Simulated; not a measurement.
An input for a plane-wave PAW code:

```yaml
crystal:
  lattice:
    - [4.068888516, 0.0, 0.0]
    - [0.0, 4.068888516, 0.0]
    - [0.0, 0.0, 5.7686934066]
  atoms:
    - { symbol: Th, position: [0.5, 0.0, 0.1896667792] }
    - { symbol: Th, position: [0.0, 0.5, 0.8103332208] }
    - { symbol: "N", position: [0.0, 0.0, 0.0] }
    - { symbol: "N", position: [0.5, 0.5, 0.0] }
basis:
  ecutwfc: 420
  ecutrho_ratio: 4
kpoints:
  mp_grid: { grid: [8, 8, 6] }
hamiltonian:
  xc: pbesol
scf:
  occupations: { method: gaussian, width: 0.05 }
output:
  forces: true
  stress: true
  eigenvalues: true
relax:
  f_tol: 0.01
  max_steps: 40
  cell: { stress_tol: 0.1, fix: [volume] }
```

Launched as:
```sh
dft run input.yaml --threads 4 --pin off --max-ram 4096MiB --backend cpu --events-out ev --progress --plain --runs-dir out
```

This is a trial structure; measured cells of the compound in the Crystallography Open Database are in space group Fm-3m (rock salt).

Task: What will the run give?

Result: Energy lowered by 2.4 meV/atom, pressure 2.0 GPa, gap on the mesh zero (metallic) (PBEsol, scalar-relativistic).

Task: About how long does the run take on 4 threads of Arm Neoverse V1 (shared host), and how much memory does it need?

Result: About 15 s, with a peak of 0.48 GiB.

The output:

```
Pseudopotentials: kind: paw
Pseudopotential: Th, paw, valence charge 12, recommended cutoff 420 eV (normal), Th.paw
Pseudopotential: N, paw, valence charge 5, recommended cutoff 420 eV (normal), N.paw
Crystal: 4 atoms, lattice volume = 95.506 Å³
Basis set: ecut = 420 eV, 1875 PW (Γ), exchange–correlation on 60×60×80 points (8 copies of the dense FFT grid, shifted against one another)
Bands: 21, of which v1, the nominal top of the filled ones, is band 17 counted from 1 (16 counted from 0)
Symmetry: 16 space group operations
Space group: P4/nmm (ITA 129), of the structure as read, at distance tolerance 4.6e-5 Å
k-points: 60 of 384
Initial density: superposition of atomic densities (neutral atoms: chi_scale 0, normalization atom), corrected by the library's trained network
Initial wavefunctions: pseudopotential atomic-orbital guess
Functional: x = pbesol(κ = 0.804, μ = 0.12346), c = pbesol(β = 0.046)
```

SCF trace (energy estimate counted from the last row; the run made several SCF loops, for ionic steps, more bands or searches for a lower state, numbered loop.iteration):
```tsv
iteration	ΔE (eV)	density residual (eV)
1.1	4.5e-03	5.19e-2
1.2	0.010	7.69e-3
1.3	0.010	3.13e-3
1.4	0.010	1.41e-4
1.5	0.010	5.03e-6
1.6	0.010	4.35e-7
1.7	0.010	3.81e-8
2.1	0.046	8.48e-2
2.2	0.062	7.03e-3
2.3	0.063	2.49e-3
2.4	0.064	1.00e-4
2.5	0.064	6.78e-6
2.6	0.064	4.91e-7
…	…	…
5.2	0.000	1.92e-8
5.3	0.000	7.59e-10
5.4	0.000	4.75e-10
5.5	0.000	4.82e-11
```

```
SCF converged after 5 iterations
Free energy (F): -26874.750137 eV
E sigma→0 (E₀):  -26874.746424 eV
Entropy (-TS):   -0.007426 eV (-1.856 meV/atom)
Fermi energy:    11.328856 eV
--- Per-component energies (eV) ---
  E_band       = -77.751352
  E_kinetic    = 716.621246
  E_local      = -1842.095690  (includes V_loc(G=0)·N_el)
  E_nonlocal   = 412.739007
  E_hartree    = 638.659723
  E_xc         = -892.326585
  E_vxc        = -509.119167  (∫ρ·V_xc dr)
  E_paw        = -23992.610615  (= ΣΔE_a)
  E_vpaw       = -133.216142  (= ΣTr[D̂ρ^β])
  E_aug_tail   = 0.000183  (compensation charges beyond the density's cutoff)
  E_ewald      = -1916.060836
  E_core_change = 0.330855  (= ΣΔE_core)
  E_smearing   = -0.007426  (= −TS)
--- Forces (eV/Å), atoms counted from 1 ---
  atom   1  Th     0.00000000     0.00000000    -0.00513168
  atom   2  Th     0.00000000     0.00000000     0.00513168
  atom   3  N      0.00000000     0.00000000     0.00000000
  atom   4  N      0.00000000     0.00000000     0.00000000
--- Stress (GPa, compression-positive) ---
        1.981503       0.000000       0.000000
        0.000000       1.981503       0.000000
        0.000000       0.000000       1.906340
  P = ⅓ Tr σ = 1.9564 GPa (19.564 kbar)
--- Relaxed structure (4 steps of the walk, 3 accepted, 1 SCFs on fresh bases) ---
  F+E_penalty+E_count = -26874.75013694 eV   max|allowed force component| = 5.132e-3 eV/Å   (the final SCF, on the basis selected at the relaxed cell)
  cell:  # Å, volume = 95.5056 Å³
    - [4.08265, 0.00000, 0.00000]
    - [0.00000, 4.08265, 0.00000]
    - [0.00000, 0.00000, 5.72987]
  atoms:
    - { symbol: Th, position: [0.5, 0.00000, 0.19270] }
    - { symbol: Th, position: [0.00000, 0.5, 0.80730] }
    - { symbol: N, position: [0.00000, 0.00000, 0.00000] }
    - { symbol: N, position: [0.5, 0.5, 0.00000] }
```

For elements this heavy, spin–orbit coupling would shift levels and gaps; it isn't included here.
